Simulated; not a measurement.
## Calculated coordination and ¹⁸¹Ta quadrupole coupling for Ta5N6 at a changed volume

Cell: a structure deposited in the COD, relaxed with PBE at fixed cell and then changed (volume scaled by 1.04, ions relaxed).

Space group P6_3/mcm (No. 193); a = 5.2441, c = 10.4892 Å, γ = 120.00°.

```
site  Wyckoff  site symmetry       x       y       z
 Ta1       4d            3.2  0.3333  0.6667  0.0000
 Ta5       6g            m2m  0.3238  0.0000  0.2500
   N      12k            ..m  0.3416  0.0000  0.6221
```

One atom of each set is listed.

Method: Kohn–Sham DFT, PBE, plane waves and PAW, scalar-relativistic, 420 eV cutoff, Γ-centred 8×8×4 k-points, Fermi–Dirac smearing 0.05 eV.

Q(¹⁸¹Ta) = 3170 mb.

(1) Order the Ta environments from the weakest to the strongest quadrupole coupling.
A. Ta1: 6 N at 2.15 Å
B. Ta5: 6 N at 2.20–2.21 Å

## Answers

(1) A (102 MHz, η = 0.00), B (886 MHz, η = 0.13).

An axis of threefold or higher order runs through Ta1, so V_zz lies along it and η is zero.

The run finds no gap above 0.1 eV (a metal, or nearly one), so the gradients can move by 10 % or more with the k-mesh. Without spin–orbit coupling the gradients at and beside Ta can be off by some per cent, at some sites by more. With these PAW files V_zz is typically within 2 to 3 % of all-electron values, but misses above 10 % occur on Ta.

Run time: the run behind this (22 atoms in its input) took 19 s (wall time) on 4 threads of AMD EPYC 9R45 (Zen 5), with a peak memory of 1.4 GiB. Command: `dft run input.yaml --threads 4 --pin off --max-ram 8192MiB --backend cpu --events-out ev --progress --plain --runs-dir out`. The host was shared with other jobs. The program was a development build.
